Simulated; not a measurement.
# Density of states of BaO

```cif
data_structure
_symmetry_space_group_name_H-M 'P 1'
_symmetry_Int_Tables_number 1
_cell_length_a 4.3272
_cell_length_b 4.3272
_cell_length_c 6.4954
_cell_angle_alpha 90.000
_cell_angle_beta 90.000
_cell_angle_gamma 120.000
_cell_volume 105.33
loop_
_atom_site_label
_atom_site_type_symbol
_atom_site_fract_x
_atom_site_fract_y
_atom_site_fract_z
_atom_site_occupancy
Ba1 Ba 0.33333 0.66667 0.98884 1
Ba2 Ba 0.66667 0.33333 0.48884 1
O1 O 0.33333 0.66667 0.38716 1
O2 O 0.66667 0.33333 0.88716 1
```

The runs use the primitive cell with vectors (4.327, 0.000, 0.000), (-2.164, 3.747, 0.000), (0.000, 0.000, 6.495) Å, to which the k mesh refers.

The structure comes from a relaxation in the same program, started in the wurtzite type, and has space group P6_3mc. Whether it is a known phase or the ground state wasn't checked.

Spin–orbit coupling is left out, though it moves levels of the heavy atoms by tenths of an eV or more.

Computed with DFT, PBE, all-electron LAPW, scalar-relativistic.

Sampling and basis: a Γ-centred 10×10×6 k mesh, Fermi–Dirac smearing of 0.05 eV, basis error target 1 meV/atom, no spin polarisation.

States per eV and cell, averaged over 0.6 eV, from -11.3 to 5.3 eV, with energies (bin centres) from the valence-band top; empty bins are left out. The partial columns, the largest 5 alone, are projections on Löwdin-orthogonalised atomic shells (those that the program's projection atoms carry: the occupied ones and, for some elements, an empty d or f shell; other empty shells have no column), summed over atoms of an element. Weights on diffuse s and p shells depend on that basis and aren't pure angular character.

```
E (eV)  total  Ba 5p  O 2p  Ba 6s  O 2s  Ba 5s
 -11.1   6.56   6.19  0.31   0.03  0.03   0.00
 -10.5  10.17   9.60  0.23   0.03  0.31   0.00
  -9.9   3.26   2.85  0.02   0.01  0.37   0.00
  -1.5   5.36   0.06  4.47   0.42  0.02   0.03
  -0.9  10.91   0.29  9.67   0.19  0.00   0.01
  -0.3   3.73   0.19  3.33   0.02  0.00   0.00
   2.1   0.02   0.00  0.00   0.01  0.00   0.00
   2.7   0.19   0.00  0.01   0.14  0.02   0.01
   3.3   1.20   0.02  0.07   0.40  0.04   0.01
   3.9   4.74   0.05  0.39   1.34  0.06   0.02
   4.5   1.93   0.01  0.08   0.53  0.03   0.01
   5.1   4.04   0.01  0.18   0.49  0.02   0.01
```

Question: Which of the resolved shells contributes most in the top eV of the valence band?

Answer: O 2p, with 89 % of all states there; Ba 5p follows with 4 %.

The run behind this (4 atoms in its input) took 2.9 min of wall time on one thread of Arm Neoverse V1, with a peak memory of 0.5 GiB. Command: `dft run input.yaml --threads 1 --pin off --max-ram 3072MiB --backend cpu --events-out ev --progress --plain --runs-dir out`. The host was shared, so the time is rough. The program was a development build.
